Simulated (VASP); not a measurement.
Input of a VASP 6.6.1 run:

POSCAR

```
SrTe
1.0
    0.0000000000      3.4429473977      3.3275049151
    3.4429473977      0.0000000000      3.3275049151
    3.4429473977      3.4429473977      0.0000000000
Sr Te
1 1
Direct
    0.0000000000      0.0000000000      0.0000000000
    0.5000000000      0.5000000000      0.5000000000
```

File INCAR.step1:

```
PREC = Accurate
ENCUT = 520
EDIFF = 1E-5
ISMEAR = 0
SIGMA = 0.01
LREAL = False
LASPH = True
NELM = 100
ALGO = Normal
ISIF = 2
LWAVE = True
LCHARG = False
NBANDS = 15
GGA = PE
```

File INCAR.step2:

```
PREC = Accurate
ENCUT = 520
EDIFF = 1E-6
ISMEAR = 0
SIGMA = 0.01
LREAL = False
LASPH = True
NELM = 100
ALGO = Normal
ISIF = 2
LWAVE = False
LCHARG = False
GGA = PE
LHFCALC = True
HFSCREEN = 0.2079
PRECFOCK = Normal
NBANDS = 15
ISTART = 1
```

The input KPOINTS:

```
regular mesh
0
Gamma
  4 4 4
```

Potentials or basis: VASP PAW PBE potentials, release 64 (Sr_sv, Te).

Run with:

```bash
$ cat potpaw_PBE.64/Sr_sv/POTCAR potpaw_PBE.64/Te/POTCAR > POTCAR
$ cp INCAR.step1 INCAR
$ mpirun -np 1 vasp_std > vasp.out
$ cp INCAR.step2 INCAR
$ mpirun -np 1 vasp_std > vasp.out
```

**Question.** What does it give for the band gap on the k mesh?

**Answer.** 2.59 eV, indirect (least direct gap 3.29 eV).

**Question.** Predict the pressure.

**Answer.** -1.4 GPa.

Stress tensor (GPa, compression positive):
```
-2.08  0.00  0.00
 0.00 -2.08  0.00
 0.00  0.00 -0.14
```

Caveat: the PAW data sets were made with another functional, which shifts forces and pressure a little; spin-orbit coupling is left out, which moves the levels of the heavy elements. A k mesh can miss the band edges.

Timing: the HSE06 single point behind this (2 atoms in its input) needed 20 min of wall time on one MPI rank of AMD EPYC 7R13 (Zen 3). The host was shared, so the time is rough.
